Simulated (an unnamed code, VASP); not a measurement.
Two plane-wave programs on Ca3S

```xyz
4
Lattice="3.1856 0.0000 0.0000 -1.5928 2.7588 0.0000 0.0000 0.0000 10.5750" Properties=species:S:1:pos:R:3 pbc="T T T"
Ca    1.5928    0.9196    5.2875
Ca    0.0000    1.8392    2.6055
Ca    0.0000    1.8392    7.9695
S     1.5928    0.9196    0.0000
```

Change from the starting cell: species swapped into the Tl3Bi type (P-6m2, No. 187).

Alike in both runs: task relaxation of cell and atoms; functional PBE; k mesh 6 × 6 × 2; occupations gaussian, width 0.1 eV; no spin polarisation.

|  | VASP | unnamed code |
| --- | --- | --- |
| version | VASP 6.6.1 | unnamed code |
| potentials or method | VASP PAW PBE potentials, release 64 (Ca_sv, S) | scalar-relativistic, plane waves, PAW |
| plane-wave cutoff (eV) | 600 | 420 |
| valence electrons in the cell | 36 | 36 |

|  | VASP | unnamed code | unnamed code less VASP |
| --- | --- | --- | --- |
| gap on the k mesh at the Fermi level, each at its own relaxed structure (eV) | none | none | - |
| relaxed volume (Å³/atom) | 33.19 | 33.18 | -0.010 |
| relaxed cell length with the largest relative difference (Å) | 10.044 | 10.063 | +0.0191 |
| energy change over the relaxation (meV/atom) | -1291 | -1292 | -0.4 |

A gap of «none» marks a metal or a gap that the smearing closes.

Caveats: the k mesh is coarse (spacing up to 0.38 Å⁻¹), so the values aren't converged; the volume moved by over 15 % (VASP).

Time and hardware:

- unnamed code: 14 s of wall time on 1 thread of an AMD EPYC 9R45 (Zen 5), started by `dft run input.yaml --threads 1 --pin off --max-ram 2048MiB --backend cpu --events-out ev --progress --plain --runs-dir out`.

Each run was timed once on a shared host, so it is rough. The unnamed code's time covers its whole relaxation, of 11 steps. The unnamed code was a development build.
